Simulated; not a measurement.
Input and command of a calculation (plane waves; scalar-relativistic PAW potentials unless the input names others):

```yaml
crystal:
  lattice:
    - [4.2293669363, 0.0, 0.0]
    - [-2.1146834681, 3.6627392087, 0.0]
    - [0.0, 0.0, 32.0]
  atoms:
    - { symbol: Sn, position: [0.0, 0.0, 0.5] }
    - { symbol: Cl, position: [0.3333333333, 0.6666666667, 0.5474530904] }
    - { symbol: Cl, position: [0.6666666667, 0.3333333333, 0.4525469096] }
  periodic: [true, true, false]
basis:
  ecutwfc: 420
kpoints:
  mp_grid: { grid: [9, 9, 1] }
hamiltonian:
  xc: pbe
  dispersion: d3bj
scf:
  occupations: { method: gaussian, width: 0.02 }
  max_iter: 3
output:
  forces: true
  eigenvalues: true
  stress: true
```

```bash
dft run input.yaml --threads 1 --pin off --max-ram 3072MiB --backend cpu --events-out ev --progress --plain --runs-dir out
```

Abridged log:
```
Pseudopotentials: kind: paw
Pseudopotential: Sn, paw, valence charge 14, recommended cutoff 420 eV (normal)
Pseudopotential: Cl, paw, valence charge 7, recommended cutoff 420 eV (normal)
Functional definition: PBE
Crystal: 3 atoms, lattice volume = 495.714 Å³
Basis set: ecut = 420 eV, 9641 PW (Γ), exchange–correlation on 60×60×432 points (8 copies of the dense FFT grid, shifted against one another)
Bands: 18, of which v1, the nominal top of the filled ones, is band 14 counted from 1 (13 counted from 0)
Symmetry: 12 space group operations
Space group: P-3m1 (ITA 164), of the structure as read, at distance tolerance 7.9e-5 Å
k-points: 12 of 81
Initial density: superposition of atomic densities (neutral atoms: chi_scale 0, normalization atom), corrected by the library's trained network
Initial wavefunctions: pseudopotential atomic-orbital guess
Functional: x = pbe(κ = 0.804, μ = 0.21951497), c = pbe(β = 0.06672455)
SCF iter   1: F=—  HF=-8186.574863 eV  |F-HF|=—  |Δ(HF+E_count)|=         —  Δρ=3.45e-4  dr2=1.64e-3  ethr=1.77e-3  ⟨swp⟩=8.9  Hψ=3482  notcnv=0
SCF iter   2: F=—  HF=-8186.574780 eV  |F-HF|=—  |Δ(HF+E_count)|=   8.31e-5  Δρ=2.18e-4  dr2=3.03e-4  ethr=5.87e-6  ⟨swp⟩=5.3  Hψ=1334  notcnv=0
SCF iter   3: F=—  HF=-8186.574884 eV  |F-HF|=—  |Δ(HF+E_count)|=   1.05e-4  Δρ=9.92e-5  dr2=6.96e-5  ethr=1.08e-6  ⟨swp⟩=4.3  Hψ=1145  notcnv=0
```

Question: What is wrong with this input?

Answer: The fault is too few SCF iterations (scf.max_iter: not typed → 3, the first being the value of the sound run). Setting it back cures it. The log, from which this was withheld above, says: «Error: did not converge after 3 iterations: dr2 = 6.96e-5 (threshold 1.00e-7), under the density mixer `msr1`, which `scf.mixing.algorithm: auto` chose by the deck's other keys (type `scf.mixing.algorithm: msr1` to keep it); raise `scf.max_iter`, which need not help a stalled SCF, or adjust the mixing (`scf.mixing`) or, under a smearing, its width (`scf.occupations.width` …» The run stopped without converging. A reference run on usual settings, whose relaxation ended at this geometry, converged, and the end of its own relaxation has largest force 0.003 eV/Å, gap on the mesh 2.42 eV.

Time and hardware: of two timed runs behind this (inputs of 3 atoms; 1 unconverged or failed), the shorter lasted 6.5 s of wall time and the longer 22 s, on one thread (processor not recorded). The program was a development build.
